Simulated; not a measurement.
Input

```yaml
crystal:
  lattice:
    - [-2.1771999128, 2.1771999128, 2.1771999128]
    - [2.1771999128, -2.1771999128, 2.1771999128]
    - [2.1771999128, 2.1771999128, -2.1771999128]
  atoms:
    - { symbol: Yb, position: [0.0, 0.0, 0.0] }
hamiltonian:
  xc: blyp
  pseudopotentials:
    kind: paw
    paw:
      Yb: "pseudopotentials/Yb.paw"
basis:
  ecutwfc: 420
  fft_grid_basis: typed
kpoints:
  mp_grid: { grid: [10, 10, 10], shift: [0, 0, 0] }
magnetization:
  spin_polarized: false
scf:
  occupations: { method: fermi_dirac, width: 0.1 }
relax:
  max_steps: 60
  f_tol: 0.01
  cell: {}
```

Terminal output

```
Engine: dft, aarch64-unknown-linux-gnu
Pseudopotentials: kind: paw
Pseudopotential: Yb, paw, valence charge 24, recommended cutoff 420 eV (normal) 
Functional definition: BLYP
  parameter beta = 0.0042
  parameter a = 0.04918
  parameter b = 0.132
  parameter c = 0.2533
  parameter d = 0.349
  exchange = b88_x(beta = beta)
  correlation = lyp_c(a = a, b = b, c = c, d = d)
Crystal: 1 atoms, lattice volume = 41.281 Å³
Basis set: ecut = 420 eV, 791 PW (Γ), exchange–correlation on 54×54×54 points (8 copies of the dense FFT grid, shifted against one another)
Bands: 16, of which v1, the nominal top of the filled ones, is band 12 counted from 1 (11 counted from 0)
Symmetry: 48 space group operations
Space group: Im-3m (ITA 229), of the structure as read, at distance tolerance 3.5e-5 Å
k-points: 47 of 1000
Non-local potential: Yb, projectors of the file, l = 0: 3, l = 1: 2, l = 2: 2, l = 3: 3
PAW form: soft (Blöchl's): semilocal exchange-correlation on the pseudo side does not see the compensation charge
PAW frozen core: Yb, regenerated for the run's functional, and the local potential with it (the file was generated under x = pbe(κ = 0.804, μ = 0.2195149727645171), c = pbe(β = 0.06672455060314922))
PAW one-centre angular grid: Yb, 590 points (default); XC on 64 Gauss nodes
Initial density: superposition of atomic densities (neutral atoms: chi_scale 0, normalization atom), corrected by the library's trained network
Initial wavefunctions: pseudopotential atomic-orbital guess
Functional: x = b88, c = lyp
SCF iter   1: F=—  HF=-13818.333573 eV  |F-HF|=—  |Δ(HF+E_count)|=         —  Δρ=4.45e-3  dr2=8.67e-3  ethr=1.77e-3  ⟨swp⟩=5.6  Hψ=3578  notcnv=0
SCF iter   2: F=—  HF=-13818.328446 eV  |F-HF|=—  |Δ(HF+E_count)|=   5.13e-3  Δρ=3.17e-3  dr2=5.55e-3  ethr=3.61e-5  ⟨swp⟩=2.0  Hψ=1629  notcnv=0
SCF iter   3: F=—  HF=-13818.327502 eV  |F-HF|=—  |Δ(HF+E_count)|=   9.44e-4  Δρ=2.20e-3  dr2=3.10e-3  ethr=2.31e-5  ⟨swp⟩=2.9  Hψ=1358  notcnv=0
SCF iter   4: F=—  HF=-13818.327826 eV  |F-HF|=—  |Δ(HF+E_count)|=   3.24e-4  Δρ=7.27e-4  dr2=2.68e-4  ethr=1.29e-5  ⟨swp⟩=3.0  Hψ=1198  notcnv=0
SCF iter   5: F=—  HF=-13818.327826 eV  |F-HF|=—  |Δ(HF+E_count)|=   6.98e-8  Δρ=1.31e-4  dr2=3.99e-6  ethr=1.12e-6  ⟨swp⟩=2.6  Hψ=1282  notcnv=0
...
iter 1 solved again at ethr=1.41e-8 eV; its pass at ethr=3.10e-3 eV (dr2=3.40e-6 eV) is discarded
SCF iter   1: F=—  HF=-13818.358349 eV  |F-HF|=—  |Δ(HF+E_count)|=         —  Δρ=1.35e-4  dr2=1.34e-6  ethr=1.41e-8  ⟨swp⟩=5.7  Hψ=7300  notcnv=0
SCF iter   2: F=—  HF=-13818.358350 eV  |F-HF|=—  |Δ(HF+E_count)|=   1.50e-6  Δρ=9.86e-5  dr2=2.03e-6  ethr=5.58e-9  ⟨swp⟩=2.6  Hψ=1306  notcnv=0
SCF iter   3: F=—  HF=-13818.358349 eV  |F-HF|=—  |Δ(HF+E_count)|=   9.66e-7  Δρ=2.64e-5  dr2=3.52e-7  ethr=5.58e-9  ⟨swp⟩=2.0  Hψ=1290  notcnv=0
SCF iter   4: F=—  HF=-13818.358350 eV  |F-HF|=—  |Δ(HF+E_count)|=   1.75e-7  Δρ=7.63e-6  dr2=2.73e-8  ethr=1.47e-9  ⟨swp⟩=1.9  Hψ=852  notcnv=0
SCF iter   5: F=—  HF=-13818.358350 eV  |F-HF|=—  |Δ(HF+E_count)|=   4.94e-9  Δρ=5.81e-7  dr2=1.77e-10  ethr=1.14e-10  ⟨swp⟩=2.5  Hψ=1316  notcnv=0
SCF iter   6: F=—  HF=-13818.358350 eV  |F-HF|=—  |Δ(HF+E_count)|=  4.35e-10  Δρ=4.12e-7  dr2=8.58e-11  ethr=1.00e-12  ⟨swp⟩=2.4  Hψ=1468  notcnv=0
SCF iter   7: F=—  HF=-13818.358350 eV  |F-HF|=—  |Δ(HF+E_count)|=  1.27e-11  Δρ=1.40e-7  dr2=8.18e-12  ethr=1.00e-12  ⟨swp⟩=6.2  Hψ=4643  notcnv=0
SCF iter   8: F=-13818.358350 eV  HF=-13818.358350 eV  |F-HF|=7.28e-12  |Δ(HF+E_count)|=  3.64e-12  Δρ=3.19e-8  dr2=3.59e-13  ethr=1.00e-12  ⟨swp⟩=5.6  Hψ=3378  notcnv=0
SCF 5 converged in 8 iterations: F = -13818.358350 eV  dr2 = 3.59e-13
relax step   5: F+E_penalty+E_count = -13818.35834959 eV  Δ(F+E_penalty+E_count) = +1.251e-3 eV  max|allowed force component| = 0.000e0 eV/Å  Δτ_max = 0.0000 Å  P = -0.046 GPa  Ω = 36.355 Å³  stress off target by 4.64e-2 GPa  SCF on the basis re-selected at this cell (its energy is not comparable with the rows above)  (8 SCF iters)
basis re-selected at this cell: Δ(F+E_penalty+E_count) = +1.251e-3 eV, ΔP = -0.045 GPa vs the last step (what re-selecting the basis moved, of the pressure what is left beyond the Pulay correction that the steps carried, after the strain that the cell walked since its last selection, with what the two solves' SCF thresholds leave and, on support functions, any second-order correction that the steps lacked; it is no measure of the basis error at this ecutwfc). The dense FFT grid was sized anew with the basis: this SCF ran on 25×25×25 points, the steps before it on 27×27×27, so part of this shift can come from that change (see relax.cell in the input reference). This SCF's stress stands 4.64e-2 GPa from its target on what of the cell is left free (relax.cell.stress_tol is 5.00e-2 GPa) and its largest allowed force component is 0.00e0 eV/Å (relax.f_tol is 1.00e-2 eV/Å): within both
SCF converged after 8 iterations
Free energy (F): -13818.358350 eV
Harris-Foulkes:  -13818.358350 eV  (|F-HF|=7.28e-12)
Internal energy: -13818.288903 eV  (E = F + TS)
E sigma→0 (E₀):  -13818.323626 eV
Entropy (-TS):   -0.069447 eV (-69.447 meV/atom)
Fermi energy:    10.989309 eV
--- Per-component energies (eV) ---
  E_band       = 3.851198
  E_kinetic    = 353.678194
  E_local      = -6305.437088  (includes V_loc(G=0)·N_el)
  E_nonlocal   = 546.154204
  E_hartree    = 2743.744129
  E_xc         = -160.317661
  E_vxc        = -199.366178  (∫ρ·V_xc dr)
  E_paw        = -7380.178308  (= ΣΔE_a)
  E_vpaw       = 121.333743  (= ΣTr[D̂ρ^β])
  E_aug_tail   = 0.000003  (compensation charges beyond the density's cutoff)
  E_ewald      = -3615.948613
  E_core_change = 0.016237  (= ΣΔE_core)
  E_smearing   = -0.069447  (= −TS)
  E_closure    = 0.000000  (closes the sum)
  Σ components = -13818.358350   (vs F -13818.358350, Δ=0.00e0)
--- Forces (eV/Å), atoms counted from 1 ---
  atom   1  Yb    -0.00000000     0.00000000    -0.00000000
  max |Σ_I F_I| component: 1.52e-31 eV/Å
--- Stress (GPa, compression-positive) ---
       -0.046443      -0.000000       0.000000
       -0.000000      -0.046443      -0.000000
        0.000000       0.000000      -0.046443
  P = ⅓ Tr σ = -0.0464 GPa (-0.464 kbar)
--- Relaxed structure (4 steps of the walk, 4 accepted, 1 SCFs on fresh bases) ---
  F+E_penalty+E_count = -13818.35834959 eV   max|allowed force component| = 0.000e0 eV/Å   (the final SCF, on the basis selected at the relaxed cell)
  cell:  # Å, volume = 36.3551 Å³
    - [-2.086901530254261, 2.086901530254261, 2.086901530254261]
    - [2.086901530254261, -2.086901530254261, 2.086901530254261]
    - [2.086901530254261, 2.086901530254261, -2.086901530254261]
  atoms:
    - { symbol: Yb, position: [0.0, 0.0, 0.0] }
```

Cost: the BLYP relaxation behind this took 4.9 s on 2 threads of Arm Neoverse V1. The host was shared with other jobs. The program was a development build.
